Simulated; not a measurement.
Method: DFT PBE, scalar-relativistic, plane waves, PAW. All cells share a 420 eV cutoff and Γ-centred k meshes spaced at most about 0.3 Å⁻¹ (about 0.25 or finer for metals, 2π included). No spin polarisation.

Each guess is relaxed in cell and atoms at zero pressure, on a coarse mesh first where it starts far from rest and then on a converged one. The steps can't lower the symmetry of the start, but it can rise. Energies are static (0 K, no zero-point motion).

Two unrelaxed guesses for ScTeAs3:

A.

```yaml
crystal:
  lattice:
    - [5.17180, 0.00000, 0.00000]
    - [0.00000, 5.17180, 0.00000]
    - [0.00000, 0.00000, 5.17180]
  atoms:
    - { symbol: Sc, position: [0.50000, 0.50000, 0.50000] }
    - { symbol: Te, position: [0.00000, 0.00000, 0.00000] }
    - { symbol: As, position: [0.50000, 0.00000, 0.00000] }
    - { symbol: As, position: [0.00000, 0.50000, 0.00000] }
    - { symbol: As, position: [0.00000, 0.00000, 0.50000] }
```

B.

```yaml
crystal:
  lattice:
    - [4.83141, 0.00000, 0.00000]
    - [-2.41570, 4.18412, 0.00000]
    - [0.00000, 0.00000, 7.62398]
  atoms:
    - { symbol: Sc, position: [0.66667, 0.33333, 0.22507] }
    - { symbol: Te, position: [0.33333, 0.66667, 0.77965] }
    - { symbol: As, position: [0.00000, 0.00000, 0.00449] }
    - { symbol: As, position: [0.33333, 0.66667, 0.36494] }
    - { symbol: As, position: [0.66667, 0.33333, 0.62586] }
```

Question: Which guess leads to the lower structure, and by how much?

Answer: B ends lower, by 0.87 eV/atom. A: Pm-3m at 27.7 Å³/atom → Pm-3m (cubic perovskite type) at 28.3 Å³/atom; B: P3m1 at 30.8 Å³/atom → P3m1 at 24.6 Å³/atom. Counting As atoms around Sc and Te (those within 1.25 times the shortest such distance or 1.15 times the sum of covalent radii, 1.27 where that leaves under three; a plus sign parts nearer from farther groups; the shortest distance is added where it exceeds 1.18 times the sum of covalent radii), the end of A has Sc 12 from 3.7 Å, Te 6 and the end of B has Sc 7, Te 4+3. End of A. Conventional cell: a = 5.213 Å. Around Sc lie 12 As at 3.69 Å; around Te lie 6 As at 2.61 Å; around As lie 2 Te at 2.61 Å, 4 Sc at 3.69 Å and 8 As at 3.69 Å. End of B. Conventional cell: a = 4.336 Å, c = 7.557 Å. Sc has 7 As at 2.73–2.83 Å; Te is surrounded by 4 As at 2.88–2.91 Å and 3 As at 3.35 Å; around As on its first site lie 3 Sc at 2.73 Å, 3 Te at 3.35 Å and 3 As at 3.48 Å; 2 more sites not described.

Ends held by symmetry can be saddle points. Spin–orbit coupling, which can matter for Te, is left out.
